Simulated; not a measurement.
The cell is a MoSe2 bilayer, stacking AA'; cell and atoms were relaxed with r2SCAN+rVV10. The sheet's in-plane cell has a = 3.304 Å, b = 3.304 Å (γ = 120.0°), and its outermost atoms lie 9.87 Å apart along the normal. Around Mo lie 6 Se at 2.53 Å; around Se lie 3 Mo at 2.53 Å.

```
CELL_PARAMETERS angstrom
3.30433 0.00000 0.00000
-1.65216 2.86163 0.00000
0.00000 0.00000 44.29545
ATOMIC_POSITIONS crystal
Mo 0.33333 0.66667 0.24202
Se 0.66667 0.33333 0.27945
Se 0.66667 0.33333 0.20462
Mo 0.66667 0.33333 0.39010
Se 0.33333 0.66667 0.42750
Se 0.33333 0.66667 0.35267
```
The sheet repeats along a and b alone.

The questions ask for values computed with an electronic-structure code on this geometry. No spin polarisation and no zero-point or thermal motion; the cell was built from a prototype and may be hypothetical.

Given (12×12×1 mesh): LDA gives an indirect gap of 1.18 eV, from Γ to K–Γ (0.45 of the way from K); the least direct gap is 1.44 eV at K.

**Question.** What does r2SCAN give for the gap (12×12×1 mesh)?

**Answer.** The r2SCAN gap is indirect, 1.35 eV (Γ to K), below the direct gap of 1.53 eV at K. The lowest empty level at K–Γ (0.45 of the way from K) lies only 11 meV higher, so the place of the conduction bottom isn't settled. The gap differs by +0.17 eV from LDA's.

**Question.** What does HSE06 give for the gap (6×6×1 mesh)?

**Answer.** With HSE06 the valence top lies at Γ and the conduction bottom at K, 1.75 eV higher; the smallest vertical gap, at K, is 1.88 eV. The lowest empty level at K–Γ (0.45 of the way from K) lies only 31 meV higher, so the place of the conduction bottom isn't settled. The gap differs by +0.57 eV from LDA's.

**Question.** Roughly how does the cost of the PBE0 run (6×6×1) compare with r2SCAN's (12×12×1)?

**Answer.** About 12 times as much (8 core-minutes against 40 core-seconds, on 4 threads of Intel(R) Xeon(R) 6975P-C (Granite Rapids), with other jobs on the host).

Spin-orbit coupling is left out.

Where an edge lies off the special points, it is a point of the mesh or the k point where a search put PBE's edge or least direct gap, reused for the other functionals, whose own edges may lie a little apart.

The meshes of the hybrids are coarse, so their gaps aren't converged to the digits shown.

For some runs the program warns that the potential is rough where the density is thin, which bears on empty states near the vacuum.
